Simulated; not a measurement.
# Elastic constants of CdPt3C: input and output

All numbers below come from an electronic-structure code, DFT PBEsol, scalar-relativistic, plane waves, PAW.

It can be run as:
```bash
dft run input.yaml --threads 1 --pin off --backend cpu --events-out ev --progress --plain --runs-dir out  # memory cap (--max-ram) not shown
```

Input (bare energies are in eV):
```yaml
crystal:
  lattice:
    - [4.1731391353, 0.0, 0.0]
    - [0.0, 4.1731391353, 0.0]
    - [0.0, 0.0, 4.1731391353]
  atoms:
    - { symbol: Cd, position: [0.5, 0.5, 0.5] }
    - { symbol: Pt, position: [0.5, 0.0, 0.0] }
    - { symbol: Pt, position: [0.0, 0.5, 0.0] }
    - { symbol: Pt, position: [0.0, 0.0, 0.5] }
    - { symbol: C, position: [0.0, 0.0, 0.0] }
basis:
  ecutwfc: 420
kpoints:
  mp_grid: { grid: [8, 8, 8] }
hamiltonian:
  xc: pbesol
scf:
  occupations: { method: fermi_dirac, width: 0.15 }
output:
  forces: true
  stress: true
  eigenvalues: true
elastic:
  mode: clamped_ion
  amplitude: 0.005
```

From the output:
```
--- Elastic constants: 2 strain directions × 4 members + reference (group order 48) ---
  dense FFT box of the reference and of every strained cell: 30×30×30
  strains applied: 11, 23; error gains: componentwise 1.00 (the most a stress slope's error grows in a printed constant), spectral 1.73 (1 for all six strains in a standard setting)
  C = ∂σ_k/∂η_j (tension-positive GPa; Voigt order 11 22 33 23 13 12):
       308.770    179.399    179.399     -0.000     -0.000     -0.000
       179.399    308.770    179.399     -0.000     -0.000     -0.000
       179.399    179.399    308.770     -0.000     -0.000     -0.000
         0.000      0.000     -0.000     -8.474     -0.000     -0.000
        -0.000     -0.000      0.000     -0.000     -8.474     -0.000
        -0.000     -0.000      0.000     -0.000     -0.000     -8.474
  reference stress σ⁰ (GPa):     -0.000     -0.000     -0.000     -0.000     -0.000     -0.000
  C* (energy form; C + prestress term) asymmetry max|C*_kj − C*_jk| = 5.684e-14 GPa — a small one proves nothing (zero by symmetry where the batch's group is 432, −43m or m−3m); a large one is finite-difference/SCF noise where every solve ...
  moduli (Voigt/Reuss/Hill, GPa): K = 222.52/222.52/222.52   G = 20.79/-15.48/2.66   E = 7.94   ν = 0.494
  mechanically stable: NO (min eigenvalue of sym C = -8.47 GPa)
  strain η (Voigt 11):  stress-route row diagonal C_11 = 308.77 GPa, energy-path curvature d²(F+E_count+ΔE)/dδ²/Ω₀ = 308.94 GPa
    cells at ±δ against ±2δ: C11 308.91 and 309.32 GPa, apart by 0.13 % of the column's largest entry
         δ    σ_11 (GPa) F (eV) n_scf n_hpsi n_pw
    -1.000e-2      -3.2513      -45581.3784474      11   69713   1424
    -5.000e-3      -1.5842      -45581.3839152       5   51192   1428
     5.000e-3       1.5049      -45581.3839546       5   54647   1452
     1.000e-2       2.9351      -45581.3788973       9   59382   1460
  strain η (Voigt 23):  stress-route row diagonal C_44 = -8.47 GPa, energy-path curvature d²(F+E_count+ΔE)/dδ²/Ω₀ = -8.43 GPa
    cells at ±δ against ±2δ: C44 -8.37 and -8.07 GPa, apart by 3.55 % of the column's largest entry
         δ    σ_23 (GPa) F (eV) n_scf n_hpsi n_pw
    -1.000e-2       0.0807      -45581.3858715       9   93399   1440
    -5.000e-3       0.0419      -45581.3857362       5   83641   1440
     5.000e-3      -0.0419      -45581.3857362       5   80769   1440
     1.000e-2      -0.0807      -45581.3858715       9   78761   1440
```

The cell was built by swapping an element in a database structure (itself possibly hypothetical) and relaxing; it need not be the stable form of this composition. In a metal, frequencies and elastic constants depend on the k mesh and the smearing, soft modes and shear constants most. Spin–orbit coupling is left out, which can shift energies with elements as heavy as these. The constants from two strain amplitudes disagree, so they are only loosely converged.

As the tensor has a negative eigenvalue, the Reuss and Hill moduli of a polycrystal, and E and ν formed from them, have no physical meaning here.

The least eigenvalue is -8.5 GPa; in a metal on this mesh the verdict on stability isn't firm within about 20 GPa or a tenth of the bulk modulus.

Every atom sits on an inversion centre, so no strain shifts the atoms against each other, and clamped-ion and relaxed constants are the same.

Cost: the PBEsol elastic-constant run behind this (5 atoms in its input) took 1.9 min on one thread (processor not recorded). The program was a development build.
